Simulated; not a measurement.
Computed with an electronic-structure code, DFT PBE, scalar-relativistic, plane waves, PAW. Settings: cutoff 420 eV, Γ-centred meshes spaced at most about 0.3 Å⁻¹ (2π included), Gaussian smearing. No spin polarisation in the final relaxations.

These are static total energies at zero pressure.

Two relaxed structures of Pd2PtS6:

A.

```
CELL_PARAMETERS angstrom
3.08566 1.78151 6.28468
-3.08566 1.78151 6.28468
0.00000 -3.56302 6.28468
ATOMIC_POSITIONS crystal
Pd 0.66665 0.66665 0.66665
Pd 0.33335 0.33335 0.33335
Pt 0.00000 0.00000 0.00000
S 0.60139 0.26749 0.93453
S 0.26749 0.93453 0.60139
S 0.93453 0.60139 0.26749
S 0.39861 0.73251 0.06547
S 0.06547 0.39861 0.73251
S 0.73251 0.06547 0.39861
```

B.

```
CELL_PARAMETERS angstrom
6.17050 0.00000 0.00000
-3.08525 5.34381 0.00000
0.00000 0.00000 6.27309
ATOMIC_POSITIONS crystal
Pd 0.66667 0.33333 0.00000
Pd 0.33333 0.66667 0.00000
Pt 0.00000 0.00000 0.00000
S 0.66688 0.66688 0.19700
S 0.33312 0.00000 0.19700
S 0.00000 0.33312 0.19700
S 0.00000 0.66688 0.80300
S 0.66688 0.00000 0.80300
S 0.33312 0.33312 0.80300
```

Question: Which arrangement of the elements on these sites is preferred, and by what margin?

Answer: They are level within the accuracy (under 1 meV/atom apart). The two share one framework of sites and differ in which element sits where. A has Pd and Pt ordered on cadmium iodide sites, space group R-3 (No. 148), 23.0 Å³/atom and a gap of 1.03 eV on its mesh; B has Pd and Pt ordered on cadmium iodide sites, space group P-31m (No. 162), 23.0 Å³/atom and a gap of 1.00 eV. Counting S atoms around Pd and Pt (those within 1.25 times the shortest such distance or 1.15 times the sum of covalent radii), A and B both have Pd 6, Pt 6. In A, around Pd lie 6 S at 2.40 Å; Pt has 6 S at 2.40 Å; S is surrounded by 1 Pt at 2.40 Å and 2 Pd at 2.40 Å. In B, Pd has 6 S at 2.40 Å; Pt has 6 S at 2.40 Å; S is surrounded by 1 Pt at 2.40 Å and 2 Pd at 2.40 Å. Both come from invented guesses.

Weakly bound directions are ill-defined at this level, which has no dispersion term (R-3, P-31m), and this can change margins and order among such cells. These runs have no spin–orbit coupling, which can matter for Pt. Kohn–Sham gaps at this level usually fall short of measured ones.

Of two of the runs behind this (PBE cell relaxation; inputs of 9 atoms), the shorter took 25 s of wall time and the longer 37 s, on one thread of Intel Xeon 6975P-C (Granite Rapids). Launch command: `dft run input.yaml --threads 1 --pin off --max-ram 2560MiB --backend cpu --events-out ev --progress --plain --runs-dir out`. The hosts were shared with other jobs. The program was a development build.
